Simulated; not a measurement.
# SiO2: ¹⁷O nuclear quadrupole resonance

Cell: a measured structure from the Crystallography Open Database (COD) whose atoms were relaxed with PBE, the cell held.

```
CELL_PARAMETERS angstrom
4.91636 0.00000 0.00000
-2.45818 4.25769 0.00000
0.00000 0.00000 5.40840
ATOMIC_POSITIONS crystal
Si 0.46590 0.00000 0.66667
Si 0.00000 0.46590 0.33333
Si 0.53410 0.53410 0.00000
O 0.41020 0.27424 0.77940
O 0.72576 0.13595 0.44607
O 0.86405 0.58980 0.11273
O 0.27424 0.41020 0.22060
O 0.13595 0.72576 0.55393
O 0.58980 0.86405 0.88727
```

Atoms are numbered from 1 in the order listed; like atoms form one site, named after its first atom.

Level of theory: DFT, r2SCAN, plane waves and PAW, scalar-relativistic, 500 eV cutoff, Γ-centred 7×7×6 k-points, Fermi–Dirac smearing 0.02 eV.

¹⁷O: I = 5/2, Q = -25.58 mb (year-2017 value). Static lattice, zero field.

Q: The simulated lines lie at 0.912, 1.69 MHz. What are |C_Q|, η and |V_zz| at O?

A: For I = 5/2 and η = 0 the lines are 3|C_Q|/20 and twice that; η pulls their ratio below 2. Here |C_Q| = 5.70 MHz, η = 0.25 and |V_zz| = 9.22 × 10²¹ V/m². The calculation gives V_zz positive; the lines don't show the sign. The site has 2 Si at 1.62–1.63 Å, angle 141°.

At O V_zz runs parallel to the line that joins its two neighbours (within 1°).

The largest force is 0.3 eV/Å, so the atoms aren't at the calculated equilibrium and relaxing them would move these values.

Timing: the run behind this (9 atoms in its input) took 12 s of wall time on 4 threads of Intel Xeon Platinum 8259CL (Skylake/Cascade Lake), with a peak memory of 0.7 GiB. Command: `dft run input.yaml --threads 4 --pin off --max-ram 8192MiB --backend cpu --events-out ev --progress --plain --runs-dir out`. The host was shared with other jobs. The program was a development build.
